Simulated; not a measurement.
**5 guesses for WSe₃ and where they end**

Computed with DFT PBE, scalar-relativistic, plane waves, PAW. All cells share a 420 eV cutoff and Γ-centred k meshes spaced at most about 0.3 Å⁻¹ (about 0.25 or finer for metals, 2π included). No spin polarisation in the final relaxations.

Each guess was relaxed in cell and atoms at zero pressure, within the symmetry of its start. These are static total energies at zero pressure. Coordination counts Se atoms around W (those within 1.25 times the shortest such distance or 1.15 times the sum of covalent radii; a plus sign parts nearer from farther groups).

```tsv
guess	made from	start group	V start (Å³/atom)	end group	V end (Å³/atom)	coordination at the end	gap on mesh (eV)	E over the lowest end (meV/atom)
1	Na3P type	P6_3/mmc	28.8	P6_3/mmc (anti-Na3As)	19.0	W 5+6	0	644
2	InAu3 type	Pmmn	21.9	Pmmn	25.7	W 8	0	0
3	random cell	P4/mmm	26.5	P4/mmm	24.3	W 8	0	294
4	WO3 type	P4/nmm	31.7	?	?	?	?	?
5	AgTe3 type	P4/mmm	25.6	P4/mmm	23.8	W 2	0	635
```

Guess 4 as it starts:

Space group P4/nmm:1 (No. 129). a = 6.993 Å, b = 6.993 Å, c = 5.189 Å, α = 90.00°, β = 90.00°, γ = 90.00°
```json
{"atom": "W", "site": "2c", "symmetry": "4mm", "x": "0.5000", "y": "0.0000", "z": "0.9336"}
{"atom": "Se", "site": "4d", "symmetry": "..2/m", "x": "0.2500", "y": "0.7500", "z": "0.0000"}
{"atom": "Se", "site": "2c", "symmetry": "4mm", "x": "0.5000", "y": "0.0000", "z": "0.4940"}
```

Question: Predict the end of this guess and its energy over the lowest end.

Answer: It ends in space group P4/nmm (No. 129), with a = 6.703 Å, c = 6.763 Å, 38.0 Å³/atom and no gap. It lies 0.39 eV/atom over the lowest end, above guess 3 and below guess 5. Counting Se atoms around W, this end has W 5 and the lowest (guess 2) has W 8.

```xyz
8
Lattice="6.7027 0.0000 0.0000 0.0000 6.7027 0.0000 0.0000 0.0000 6.7632" Properties=species:S:1:pos:R:3 pbc="T T T"
W     3.3513    0.0000    6.1306
W     0.0000    3.3513    0.6326
Se    1.6757    5.0270    0.0000
Se    5.0270    5.0270    0.0000
Se    5.0270    1.6757    0.0000
Se    1.6757    1.6757    0.0000
Se    3.3513    0.0000    3.8659
Se    0.0000    3.3513    2.8974
```

The zero of energy is the elements' standard structures at the same level; no fitted shifts are applied.

Question: Is the lowest end bound against the elements?

Answer: Yes: its formation energy is −0.25 eV/atom. A negative formation energy is needed for stability but isn't enough: competing phases decide.

For metals, differences of a few meV/atom aren't resolved. No dispersion correction is applied, so the spacing and binding between layers, chains or molecules are poorly described (Pmmn, P4/mmm at 24.3 Å³/atom, P4/nmm, P4/mmm at 23.8 Å³/atom), and this can change margins and order among such cells. These runs have no spin–orbit coupling, which can matter for W. A magnetic state wasn't ruled out in cells without spin, among them P4/mmm at 24.3 Å³/atom, P6_3/mmc. The reference form of Se is held partly by dispersion forces, which this level lacks. Cells relaxed within their symmetry can be saddle points. A lower structure may well exist outside this small set. Some types were kept out of the candidates beforehand, so the set may lack a known form.

Timing: 5 of the runs behind this (PBE cell relaxation; inputs of 4 to 8 atoms) needed 78 s to 7.7 min of wall time each (median 1.8 min), on one thread of Arm Neoverse V2 or Intel Xeon 6975P-C (Granite Rapids). Launch command of the longest: `dft run input.yaml --threads 1 --pin off --max-ram 2560MiB --backend cpu --events-out ev --progress --plain --runs-dir out`. The hosts were shared with other jobs. The program was a development build.
